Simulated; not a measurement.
# Bi started on a Si site next to a Si vacancy in β-Si3N4, 41 atoms, charge −2 (first site at 0.232, 0.406, 0.417 in fractions of the cell)

All numbers come from an electronic-structure code (PAW, plane waves, no spin–orbit coupling) at the single k point (¼, ¼, ¼) without its symmetry partners. The atoms were relaxed with PBEsol in a fixed cell; other functionals are single points on those atoms unless said otherwise. The valence top and gap of the host come from its small cell on a dense mesh, with the band extrema sought between the mesh points, lined up by the mean potential, PBEsol gap 4.19 eV, HSE06 gap 5.76 eV. The charge correction uses an assumed dielectric constant of 8.

Cell: a = 7.625 Å, b = 7.625 Å, c = 8.731 Å, α = 90.00°, β = 90.00°, γ = 120.00°.

Nearest atoms after relaxation, from the placed atom (for vacancies from the middle of the vacant sites): N at 2.15 Å, N at 2.17 Å, N at 2.44 Å, N at 2.46 Å, N at 2.57 Å, Si at 2.92 Å, N at 2.94 Å, N at 2.97 Å.

Chemical potentials μ are those of reference phases of the elements at zero temperature by the same functional (the usual solids, diamond for C, grey Sn, and the molecules H2, N2, O2, F2, Cl2, Br2 and S8).

| functional | E(defect) − E(host) − Σ nμ + q·E_VBM (eV) | monopole (eV) | alignment (eV) | formation energy at E_F = VBM (eV) | moment (μB) | wall time, shared host |
| --- | --- | --- | --- | --- | --- | --- |
| PBEsol | 17.40 | 1.33 | -0.58 | 18.15 | 1.0 | 2.9 min on 7 threads of Neoverse-V2 (relaxation) |
| HSE06 | 20.24 | 1.33 | -0.59 | 20.98 | 1.0 | 2.1 min on 7 threads of Neoverse-V2 |

HSE06 one-electron levels near the gap (the ten most localised at most), from the host's valence top, not corrected for the charge's images:

```tsv
level (eV)	spin	filling	atoms sharing it	element of the atom with most weight
-0.17	up	1.00	11.0	N
0.01	down	1.00	6.9	N
0.22	up	1.00	7.7	N
0.46	up	1.00	6.6	N
0.50	down	1.00	6.8	N
3.02	down	0.00	4.0	N
4.68	up	0.00	8.6	Bi
4.75	down	0.00	8.8	Bi
5.23	up	0.00	12.2	Bi
5.39	down	0.00	13.0	spread
```

All elements are taken at their own reference at once; growth conditions shift these energies, within the limits that competing phases set.

One k point and a cell of this size can leave errors of several tenths of an eV in such numbers.
